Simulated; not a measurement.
Method: DFT PBE, scalar-relativistic, plane waves, PAW. Settings: cutoff 420 eV, Γ-centred meshes spaced at most about 0.3 Å⁻¹ (2π included), Gaussian smearing. No spin polarisation in the final relaxations.

These are static total energies at zero pressure.

Compare these two cells of Si3GeC4, each relaxed at this level.

1.

```cif
data_structure
_symmetry_space_group_name_H-M 'P-43m'
_symmetry_Int_Tables_number 215
_cell_length_a 4.4354
_cell_length_b 4.4354
_cell_length_c 4.4354
_cell_angle_alpha 90.000
_cell_angle_beta 90.000
_cell_angle_gamma 90.000
_cell_volume 87.26
loop_
_atom_site_label
_atom_site_type_symbol
_atom_site_symmetry_multiplicity
_atom_site_Wyckoff_symbol
_atom_site_fract_x
_atom_site_fract_y
_atom_site_fract_z
_atom_site_occupancy
Si1 Si 3 d 0.00000 0.50000 0.00000 1
Ge1 Ge 1 b 0.50000 0.50000 0.50000 1
C1 C 4 e 0.24285 0.75715 0.75715 1
```

2.

```cif
data_structure
_symmetry_space_group_name_H-M 'P-4m2'
_symmetry_Int_Tables_number 115
_cell_length_a 3.1374
_cell_length_b 3.1374
_cell_length_c 8.8668
_cell_angle_alpha 90.000
_cell_angle_beta 90.000
_cell_angle_gamma 90.000
_cell_volume 87.28
loop_
_atom_site_label
_atom_site_type_symbol
_atom_site_symmetry_multiplicity
_atom_site_Wyckoff_symbol
_atom_site_fract_x
_atom_site_fract_y
_atom_site_fract_z
_atom_site_occupancy
Si1 Si 2 e 0.00000 0.00000 0.74470 1
Si2 Si 1 c 0.50000 0.50000 0.50000 1
Ge1 Ge 1 b 0.50000 0.50000 0.00000 1
C1 C 2 g 0.50000 0.00000 0.13478 1
C2 C 2 g 0.00000 0.50000 0.37755 1
```

Question: Which arrangement of the elements on these sites is preferred, and by what margin?

Answer: They are level within the accuracy (2 meV/atom apart, with cell 1 the lower in these runs). The two share one framework of sites and differ in which element sits where. Cell 1 has Si and Ge ordered on zinc blende sites, space group P-43m (No. 215), 10.9 Å³/atom and a gap of 1.64 eV on its mesh; cell 2 has Si and Ge ordered on zinc blende sites, space group P-4m2 (No. 115), 10.9 Å³/atom and a gap of 1.42 eV. Counting C atoms around Ge and Si (those within 1.25 times the shortest such distance or 1.15 times the sum of covalent radii), cell 1 and cell 2 both have Si 4, Ge 4. In cell 1, Si has 4 C at 1.90 Å; Ge is surrounded by 4 C at 1.98 Å; C has 3 Si at 1.90 Å and 1 Ge at 1.98 Å. In cell 2, around Si on a site of symmetry 2mm lie 4 C at 1.90–1.91 Å; around Ge lie 4 C at 1.97 Å; C on its first site has 2 Si at 1.90 Å and 2 Ge at 1.97 Å; 2 more sites not described. Both come from invented guesses.

Kohn–Sham gaps at this level usually fall short of measured ones. Cells relaxed within their symmetry can be saddle points.

Of two of the runs behind this (PBE cell relaxation; inputs of 8 atoms), the shorter needed 19 s of wall time and the longer 59 s, on one thread of Arm Neoverse V1. Launch command: `dft run input.yaml --threads 1 --pin off --max-ram 2560MiB --backend cpu --events-out ev --progress --plain --runs-dir out`. The hosts were shared, and the program was a development build.
